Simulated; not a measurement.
# ZrB (Pmm2): phonons with PBE

Aim: the phonons of ZrB with PBE.

Program: an electronic-structure code. These are calculated values, not measurements. Logs are shortened: lines on timing, memory, paths and dates and some standing lists are left out, and cuts for length are marked.

## (1) The structure

The structure is orthorhombic, space group Pmm2 (No. 25). Conventional cell: a = 3.306 Å, b = 3.355 Å, c = 2.943 Å, α = 90.00°, β = 90.00°, γ = 90.00°. Zr (site symmetry mm2) is surrounded by 8 B at 2.60 to 2.99 Å and 2 Zr at 2.94 Å. Around B (site symmetry mm2) lie 8 Zr at 2.60 to 2.99 Å and 2 B at 2.94 Å.

The cell was built by a generator and needn't be a form met in nature.

## (2) Phonons, PBE

The input, input.yaml:

```yaml
crystal:
  lattice:
    - [3.30628789, 0.0, 0.0]
    - [0.0, 3.35484189, 0.0]
    - [0.0, 0.0, 2.94334259]
  atoms:
    - { symbol: Zr, position: [0.0, 0.5, 0.14302014] }
    - { symbol: B, position: [0.5, 0.0, 0.76846692] }
hamiltonian:
  xc: pbe
  pseudopotentials: { kind: paw }
kpoints:
  mp_grid: { grid: [6, 6, 7] }
scf:
  occupations: { method: fermi_dirac, width: 0.05 }
phonons:
  method: dfpt
```

Potentials or basis: built-in PAW.

The run is started by

```
$ dft run input.yaml --threads 2 --pin off --max-ram 5632MiB --backend cpu --events-out ev --progress --plain --runs-dir out
```

Standard output:

```text
Warning: RAYON_NUM_THREADS=2 ignored (pool sized by the plan → 2); use --threads N
zone centre: on kpoints.mp_grid the ground state, and the responses unless they are solved on pairs of k-points, stand on 64 of the mesh's 252 k-points, reduced under 4 symmetry operations, with k and −k counted as one. Each operation leaves every solved displacement unchanged or reverses it
Engine: dft, aarch64-unknown-linux-gnu
Pseudopotentials: kind: paw
Pseudopotential: Zr, paw, valence charge 12, recommended cutoff 420 eV (normal), Zr.paw
Pseudopotential: B, paw, valence charge 3, recommended cutoff 420 eV (normal), B.paw
Functional definition: PBE
  parameter kappa = 0.804
  parameter beta = 0.06672455060314922
  exchange = pbe_x(kappa = kappa, mu = beta*pi^2/3)
  correlation = pbe_c(beta = beta)
Crystal: 2 atoms, lattice volume = 32.648 Å³
Basis set: ecut = 420 eV, 657 PW (Γ), exchange–correlation on 48×48×40 points (8 copies of the dense FFT grid, shifted against one another)
Bands: 12, of which v1, the nominal top of the filled ones, is band 8 counted from 1 (7 counted from 0)
Symmetry: 4 space group operations
k-points: 64 of 252 (time reversal used)
Non-local potential: Zr, projectors of the file, l = 0: 3, l = 1: 2, l = 2: 2, l = 3: 2
Non-local potential: B, projectors of the file, l = 0: 2, l = 1: 2, l = 2: 1
PAW form: soft (Blöchl's): semilocal exchange-correlation on the pseudo side does not see the compensation charge
PAW one-centre angular grid: Zr, 590 points (default); XC on 64 Gauss nodes
PAW one-centre angular grid: B, 110 points (default); XC on 64 Gauss nodes
Initial density: superposition of atomic densities (neutral atoms: chi_scale 0, normalization atom), corrected by the library's trained network
Initial wavefunctions: pseudopotential atomic-orbital guess
Functional: x = pbe(κ = 0.804, μ = 0.2195149727645171), c = pbe(β = 0.06672455060314922)
SCF iter   1: F=—  HF=-4339.264331 eV  |F-HF|=—  |Δ(HF+E_count)|=         —  Δρ=5.69e-3  dr2=7.82e-3  ethr=1.77e-3  ⟨swp⟩=5.0  Hψ=3864  notcnv=0
preconditioner: auto → none  [metal: Δε(μ)=0.038 eV  Ē_g=6.199 eV  σ=0.050 eV  W_gap=0.18  n_scr=6 (ndim 8)  ℏωp=17.2 eV  f_vac=0.000  D(μ)=1.88/eV (n_scr^D=18)  sad-step TF]
SCF iter   2: F=—  HF=-4339.263928 eV  |F-HF|=—  |Δ(HF+E_count)|=   4.03e-4  Δρ=3.33e-3  dr2=2.91e-3  ethr=5.21e-5  ⟨swp⟩=1.1  Hψ=1288  notcnv=0
SCF iter   3: F=—  HF=-4339.264085 eV  |F-HF|=—  |Δ(HF+E_count)|=   1.57e-4  Δρ=5.12e-4  dr2=8.12e-5  ethr=1.94e-5  ⟨swp⟩=2.5  Hψ=1119  notcnv=0
SCF iter   4: F=—  HF=-4339.264065 eV  |F-HF|=—  |Δ(HF+E_count)|=   2.08e-5  Δρ=1.56e-4  dr2=3.59e-6  ethr=5.41e-7  ⟨swp⟩=2.8  Hψ=1212  notcnv=0
SCF iter   5: F=—  HF=-4339.264066 eV  |F-HF|=—  |Δ(HF+E_count)|=   1.41e-6  Δρ=3.81e-5  dr2=4.73e-7  ethr=2.39e-8  ⟨swp⟩=2.4  Hψ=1201  notcnv=0
SCF iter   6: F=—  HF=-4339.264066 eV  |F-HF|=—  |Δ(HF+E_count)|=   3.07e-7  Δρ=9.08e-6  dr2=2.16e-8  ethr=3.16e-9  ⟨swp⟩=2.6  Hψ=1273  notcnv=0
SCF iter   7: F=—  HF=-4339.264066 eV  |F-HF|=—  |Δ(HF+E_count)|=   2.25e-9  Δρ=1.14e-6  dr2=2.60e-10  ethr=1.44e-10  ⟨swp⟩=2.7  Hψ=1233  notcnv=0
SCF iter   8: F=-4339.264066 eV  HF=-4339.264066 eV  |F-HF|=9.09e-13  |Δ(HF+E_count)|=  2.27e-11  Δρ=1.52e-7  dr2=3.94e-12  ethr=1.00e-12  ⟨swp⟩=4.0  Hψ=3543  notcnv=0
SCF 1 converged in 8 iterations: F = -4339.264066 eV  dr2 = 3.94e-12
DFPT response loops at Γ: preconditioner auto → Kerker (q_TF=auto, 2.397 Å⁻¹) (partly filled bands, converged f_vac=0.000); β = 1.00, the filter's whole step (`scf.mixing.beta` (0.50) is not read by the response loops under this deck's `scf.mixing.preconditioner`; to damp them name `kerker` or `kerker_dos`, under which they read `scf.mixing.beta`, and type it under 1.00, their step now; both keys bind the ground state too); Broyden in place of MSR1
SCF converged after 8 iterations
Free energy (F): -4339.264066 eV
Harris-Foulkes:  -4339.264066 eV  (|F-HF|=9.09e-13)
Internal energy: -4339.248368 eV  (E = F + TS)
E sigma→0 (E₀):  -4339.256217 eV
Entropy (-TS):   -0.015697 eV (-7.849 meV/atom)
Fermi energy:    11.732713 eV
--- Per-component energies (eV) ---
  E_band       = -103.315703
  E_kinetic    = 372.134252
  E_local      = -696.912468  (includes V_loc(G=0)·N_el)
  E_nonlocal   = 92.121597
  E_hartree    = 218.711890
  E_xc         = -191.053873
  E_vxc        = -225.495625  (∫ρ·V_xc dr)
  E_paw        = -3032.185661  (= ΣΔE_a)
  E_vpaw       = -82.587284  (= ΣTr[D̂ρ^β])
  E_aug_tail   = 0.000022  (compensation charges beyond the density's cutoff)
  E_ewald      = -1102.064129
  E_smearing   = -0.015697  (= −TS)
  E_closure    = -0.000000  (closes the sum)
  Σ components = -4339.264066   (vs F -4339.264066, Δ=0.00e0)
--- Band table (eV; the first three rows and the last of 64) ---
  k-point 0: bands = ["-37.0395", "-14.9092", "-14.8891", "-14.5020", "2.9786", "10.0784", "10.4448", "13.2667", "13.4655", "14.9949", "16.3518", "16.3550"]
  k-point 1: bands = ["-37.0166", "-14.8872", "-14.8674", "-14.7162", "3.3412", "10.3821", "10.6417", "12.8045", "13.0074", "15.0956", "15.3961", "16.5811"]
  k-point 2: bands = ["-36.9645", "-15.1746", "-14.8373", "-14.8184", "4.3304", "9.8754", "11.1454", "11.9009", "12.1069", "15.3347", "15.6691", "17.2108"]
  k-point 63: bands = ["-36.8645", "-15.4095", "-15.1114", "-15.0769", "7.2071", "8.3235", "8.3585", "9.9631", "16.6441", "16.6876", "16.9296", "17.0889"]
--- Phonons (Γ-DFPT): 6 representative perturbations + reference, on 64 of 252 k-points (Σ response iterations 18) ---
  k mesh reduced under 4 symmetry operations, with k and −k counted as one. Each operation leaves every solved displacement unchanged or reverses it
  ASR residual: 3.642e-4 → 0.000e0 eV/Å²; symmetrization residual: 6.841e-6 eV/Å²
  ASR residual per site (eV/Å²): 3.64e-4 4.00e-5
  Γ frequencies (cm⁻¹): 0.00 0.00 0.00 186.90 242.94 261.93
  non-analytic LO–TO correction: not included (Born effective charges unavailable; polar crystals: no LO–TO splitting at Γ)
```

It took 6.9 s on 2 threads of Arm Neoverse V2, shared host; peak memory 0.38 GiB.

What came out:

| Item | Value |
| --- | --- |
| Free energy | -4339.2641 eV |
| Band gap on the k mesh | none (metal or under the smearing width) |
| Highest phonon frequency at Γ | 262 cm⁻¹ |

Phonon frequencies in cm⁻¹ (negative: imaginary):
| q point | frequencies |
| --- | --- |
| (0.000, 0.000, 0.000) | 0 0 0 187 243 262 |
